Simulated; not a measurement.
**Is this PrCl3 structure a true minimum?**

It was reached by relaxing an invented guess, and it needn't be the stable form of this composition.

Method: DFT PBE, scalar-relativistic, plane waves, PAW, and for the lanthanide a 4f-in-core norm-conserving potential. Plane waves to 660 eV, a k mesh through Γ of 4×4×4 on the computed 4-atom cell and Gaussian smearing (0.02 eV); no spin polarisation.

The cell below (4 atoms, space group Pm-3m (No. 221) when read loosely, P4mm at 0.01 Å) is relaxed within its symmetry.

```
Pr Cl
1.0
     5.54293    0.00000    0.00000
     0.00000    5.54293    0.00000
     0.00000    0.00000    5.54287
Pr Cl
1 3
Direct
  0.00000 0.00000 0.34016
  0.00000 0.50000 0.34125
  0.50000 0.00000 0.34125
  0.00000 0.00000 0.84039
```

For the test a repeat of it with 8 atoms (edges 5.54, 5.54, 11.09 Å) was strained at random (σ = 1.5 % a component), the atoms were moved at random (σ = 0.05 Å), and all was relaxed again on a coarse 4×4×2 mesh (in the run’s order of axes) with 0.10 eV smearing, with no symmetry imposed.

Question: What happens?

Answer: It returns, within 1 meV/atom of the unmoved cell on that mesh and with the same symmetry when read at 0.1 Å (P1 at 0.01 Å, so small strains and shifts remain). So it is stable against the distortions that fit this cell and that this random move excites. Modes that don't fit the cell aren't tested.

The lanthanide is trivalent by construction, without f bands, f moments or other valences.

Wall-clock times, where recorded: PBE single point (8 atoms), 70 s; PBE cell relaxation (2 runs, 4 to 8 atoms), 79 s to 6.3 min each. They ran on one thread of Intel Xeon at 2.5 GHz (Skylake/Cascade Lake). Launch command: `dft run input.yaml --threads 1 --pin off --max-ram 2560MiB --backend cpu --events-out ev --progress --plain --runs-dir out`. Each time covers all that its run computed. The hosts were shared, and the program was a development build.
